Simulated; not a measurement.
input.yaml

```yaml
crystal:
  lattice:
    - [-1.9130495706, 2.3234280645, 1.7038619609]
    - [2.3234280645, -1.9130495706, 1.7038619609]
    - [3.9629423897, 3.9629423897, -0.9522529977]
  atoms:
    - { symbol: Yb, position: [0.0414903105, 0.9585096895, 0.0] }
    - { symbol: Yb, position: [0.7085096895, 0.2914903105, 0.5] }
hamiltonian:
  xc: lda
  pseudopotentials:
    kind: paw
    paw:
      Yb: "pseudopotentials/Yb.paw"
basis:
  ecutwfc: 420
  fft_grid_basis: typed
kpoints:
  mp_grid: { grid: [17, 17, 9], shift: [0, 0, 0] }
magnetization:
  spin_polarized: false
scf:
  occupations: { method: fermi_dirac, width: 0.1 }
```

Terminal output

```
Warning: the record states the generating functional pbe (its physics header spells it `PBE`), which answers neither for hamiltonian.xc's functional nor for the lda family's — results may be inconsistent (PPs are generated against a specific XC)
band count auto-derived: 30 (N_el = 48.0; filled up to band 24; 29 by the electrons, moments and atoms)
Engine: dft, aarch64-unknown-linux-gnu
Pseudopotentials: kind: paw
Pseudopotential: Yb, paw, valence charge 24, recommended cutoff 420 eV (normal) 
Functional definition: SPW92
  exchange = slater_x
  correlation = pw_c
Crystal: 2 atoms, lattice volume = 58.868 Å³
Basis set: ecut = 420 eV, 1129 PW (Γ)
Bands: 30, of which v1, the nominal top of the filled ones, is band 24 counted from 1 (23 counted from 0)
Symmetry: 4 space group operations
Space group: C2/c (ITA 15), of the structure as read, at distance tolerance 3.9e-5 Å
k-points: 693 of 2601
Non-local potential: Yb, projectors of the file, l = 0: 3, l = 1: 2, l = 2: 2, l = 3: 3
PAW form: soft (Blöchl's): semilocal exchange-correlation on the pseudo side does not see the compensation charge
PAW frozen core: Yb, regenerated for the run's functional, and the local potential with it (the file was generated under x = pbe(κ = 0.804, μ = 0.2195149727645171), c = pbe(β = 0.06672455060314922))
PAW one-centre angular grid: Yb, 590 points (default); XC on 64 Gauss nodes
Initial density: superposition of atomic densities (neutral atoms: chi_scale 0, normalization atom), corrected by the library's trained network
Initial wavefunctions: pseudopotential atomic-orbital guess
Functional: x = slater, c = lda
SCF iter   1: F=—  HF=-27121.459185 eV  |F-HF|=—  |Δ(HF+E_count)|=         —  Δρ=1.42e-2  dr2=8.40e-2  ethr=1.77e-3  ⟨swp⟩=5.4  Hψ=83020  notcnv=0
SCF iter   2: F=—  HF=-27121.447018 eV  |F-HF|=—  |Δ(HF+E_count)|=   1.22e-2  Δρ=5.19e-3  dr2=1.12e-2  ethr=1.75e-4  ⟨swp⟩=2.1  Hψ=41288  notcnv=0
SCF iter   3: F=—  HF=-27121.446484 eV  |F-HF|=—  |Δ(HF+E_count)|=   5.34e-4  Δρ=1.51e-3  dr2=1.22e-3  ethr=2.32e-5  ⟨swp⟩=1.2  Hψ=21960  notcnv=0
SCF iter   4: F=—  HF=-27121.446355 eV  |F-HF|=—  |Δ(HF+E_count)|=   1.29e-4  Δρ=2.94e-4  dr2=7.82e-5  ethr=2.53e-6  ⟨swp⟩=2.0  Hψ=36064  notcnv=0
SCF iter   5: F=—  HF=-27121.446369 eV  |F-HF|=—  |Δ(HF+E_count)|=   1.40e-5  Δρ=7.09e-5  dr2=2.58e-6  ethr=1.63e-7  ⟨swp⟩=2.0  Hψ=36776  notcnv=0
SCF iter   6: F=—  HF=-27121.446365 eV  |F-HF|=—  |Δ(HF+E_count)|=   4.04e-6  Δρ=6.02e-5  dr2=1.40e-6  ethr=5.37e-9  ⟨swp⟩=3.1  Hψ=47664  notcnv=0
SCF iter   7: F=—  HF=-27121.446364 eV  |F-HF|=—  |Δ(HF+E_count)|=   5.52e-7  Δρ=1.74e-5  dr2=1.42e-7  ethr=2.92e-9  ⟨swp⟩=2.4  Hψ=33530  notcnv=0
SCF iter   8: F=-27121.446364 eV  HF=-27121.446364 eV  |F-HF|=3.69e-9  |Δ(HF+E_count)|=   1.18e-7  Δρ=4.66e-6  dr2=9.71e-9  ethr=2.08e-10  ⟨swp⟩=3.9  Hψ=63482  notcnv=0
SCF 1 converged in 8 iterations: F = -27121.446364 eV  dr2 = 9.71e-9
SCF converged after 8 iterations
Free energy (F): -27121.446364 eV
Harris-Foulkes:  -27121.446364 eV  (|F-HF|=3.69e-9)
Internal energy: -27121.284036 eV  (E = F + TS)
E sigma→0 (E₀):  -27121.365200 eV
Entropy (-TS):   -0.162328 eV (-81.164 meV/atom)
Fermi energy:    12.970401 eV
--- Per-component energies (eV) ---
  E_band       = 107.849340
  E_kinetic    = 718.460391
  E_local      = -11725.184260  (includes V_loc(G=0)·N_el)
  E_nonlocal   = 1107.430890
  E_hartree    = 5092.838734
  E_xc         = -326.765938
  E_vxc        = -409.791767  (∫ρ·V_xc dr)
  E_paw        = -14233.892463  (= ΣΔE_a)
  E_vpaw       = 231.266510  (= ΣTr[D̂ρ^β])
  E_aug_tail   = 0.000004  (compensation charges beyond the density's cutoff)
  E_ewald      = -7758.538924
  E_core_change = 4.367531  (= ΣΔE_core)
  E_smearing   = -0.162328  (= −TS)
  E_closure    = 0.000000  (closes the sum)
  Σ components = -27121.446364   (vs F -27121.446364, Δ=0.00e0)
```

Launched by

```sh
dft run input.yaml --threads 2 --pin off --max-ram 5120MiB --backend cpu --events-out ev --progress --plain --runs-dir out
```

On 2 threads of Arm Neoverse V2 (shared host) this took about 23 s of wall time and 46 s of CPU time.
